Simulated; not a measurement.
**Equation of state of LuP**

```cif
data_structure
_symmetry_space_group_name_H-M 'Fm-3m'
_symmetry_Int_Tables_number 225
_cell_length_a 5.5249
_cell_length_b 5.5249
_cell_length_c 5.5249
_cell_angle_alpha 90.000
_cell_angle_beta 90.000
_cell_angle_gamma 90.000
_cell_volume 168.65
loop_
_atom_site_label
_atom_site_type_symbol
_atom_site_symmetry_multiplicity
_atom_site_Wyckoff_symbol
_atom_site_fract_x
_atom_site_fract_y
_atom_site_fract_z
_atom_site_occupancy
Lu1 Lu 4 a 0.00000 0.00000 0.00000 1
P1 P 4 b 0.50000 0.00000 0.00000 1
```

The runs use the primitive cell with vectors (0.000, 2.762, 2.762), (2.762, 0.000, 2.762), (2.762, 2.762, 0.000) Å, to which the k mesh refers.

The structure comes from a relaxation in the same program, started in the rocksalt type, and has space group Fm-3m. Whether it is a known phase or the ground state wasn't checked.

No spin–orbit coupling, which matters for the heavy atoms here.

Levels of theory: DFT, PBE, all-electron LAPW, scalar-relativistic; DFT, PBE, PAW with the program's default frozen-core files, scalar-relativistic.

For LAPW: a Γ-centred 12×12×12 k mesh, Fermi–Dirac smearing of 0.05 eV, basis error target 0.25 meV/atom, no spin polarisation. PAW takes a cutoff of 420 eV at this cell. The runs share mesh, smearing and spin set-up. Plane-wave (PAW) pressures include the program's estimate of the Pulay term.

The cell above is scaled evenly, with fractional coordinates and shape held.

**Question.** Estimate the equilibrium volume and bulk modulus that LAPW (all electrons) gives for this fixed shape.

**Answer.** V0 = 21.08 Å³/atom, B0 = 88 GPa, B0′ = 3.8, from a third-order Birch–Murnaghan fit to these pressures:
| V/V(cell) | V (Å³/atom) | P, LAPW (GPa) | P, PAW (GPa) |
| --- | --- | --- | --- |
| 0.9405 | 19.827 | 6.06 | 6.07 |
| 0.9700 | 20.449 | 2.84 | 2.84 |
| 1.0000 | 21.081 | 0.00 | 0.00 |
| 1.0300 | 21.714 | -2.46 | -2.46 |
| 1.0600 | 22.346 | -4.58 | -4.58 |

PAW's V0 lies 0.00 % from the all-electron value and its B0 0.1 %. Symmetry fixes shape and coordinates here, so this is the relaxed modulus.

Timing: 10 timed runs behind this (inputs of 2 atoms) took 3.3 to 17 s of wall time each (median 11 s), on one thread of AMD EPYC 9R14 (Zen 4). Launch command: `dft run input.yaml --threads 1 --pin off --max-ram 2048MiB --backend cpu --events-out ev --progress --plain --runs-dir out`. The hosts were shared, and the program was a development build.
